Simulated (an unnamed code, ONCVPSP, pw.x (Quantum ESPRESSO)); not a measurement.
**What a changed setting does to a pw.x run (diamond Si)**

Potential: optimised norm-conserving Vanderbilt (ONCV), ONCVPSP 4.0.1.1 (patched build), LDA (Perdew-Wang 92); core [Ne], reference 3s2 3p2; waves: 3s: rc 1.80 bohr, ncon 4, nbas 9, qcut 3 1/bohr, local; 3p: rc 2.25 bohr, ncon 4, nbas 8, qcut 3.4 1/bohr, 3 projectors, debl 1.6 Ha; d scattering state at 0.16 Ha: rc 2.40 bohr, ncon 4, nbas 8, qcut 3.9 1/bohr, 2 projectors, debl 2.8 Ha; local part: the s channel; core correction: none.

The reference run (k-mesh 9³, cutoffs 160/640 Ry, Fermi–Dirac 0.01 Ry, mixing_beta 0.4, conv_thr 1e-9, no spin) gives -1.03 GPa at 19.694 Å³/atom, where all-electron LAPW gives -0.03 GPa. This run, with its own iteration cap, changes ecutwfc (ecutrho with it) to 3, a wrong or extreme entry chosen on purpose.

```
&control
  calculation='scf', prefix='x', pseudo_dir='./', outdir='./tmp', tstress=.true., disk_io='none'
/
&system
  ibrav=0, nat=2, ntyp=1, ecutwfc=3, ecutrho=12, nbnd=11,
  occupations='smearing', smearing='fd', degauss=0.01
/
&electrons
  conv_thr=1e-09, mixing_beta=0.4, electron_maxstep=70
/
ATOMIC_SPECIES
Si 1.0 Si.UPF
CELL_PARAMETERS angstrom
  0.00000000 2.70050288 2.70050288
  2.70050288 0.00000000 2.70050288
  2.70050288 2.70050288 0.00000000
ATOMIC_POSITIONS crystal
Si 0.0000 0.0000 0.0000
Si 0.2500 0.2500 0.2500
K_POINTS automatic
9 9 9 0 0 0
```

```bash
pw.x < Si.scf.in > Si.scf.out
```

Question: How does the run end?

Answer: It stops with "cdiaghg: S matrix not positive definite". For a norm-conserving file S is the identity; the message here most likely means that the Davidson subspace became linearly dependent in so small a basis.

```
Message from routine setup:
     using ibrav=0 with symmetry is DISCOURAGED, use correct ibrav instead
     lattice parameter (alat)  =       7.2170  a.u.
     unit-cell volume          =     265.8034 (a.u.)^3
     number of electrons       =         8.00
     number of Kohn-Sham states=           11
     kinetic-energy cutoff     =       3.0000  Ry
     charge density cutoff     =      12.0000  Ry
     scf convergence threshold =      1.0E-09
     Exchange-correlation= SLA  PW   NOGX NOGC
     number of k points=    35  Fermi-Dirac smearing, width (Ry)=  0.0100
     iteration #  1     ecut=     3.00 Ry     beta= 0.40
     Error in routine cdiaghg (38):
     S matrix not positive definite
```

The run took about 0.7 s on one core of a shared host (Intel(R) Xeon(R) 6975P-C, 192 threads, 756 GiB, load 366).

Quantum ESPRESSO was version 7.5.
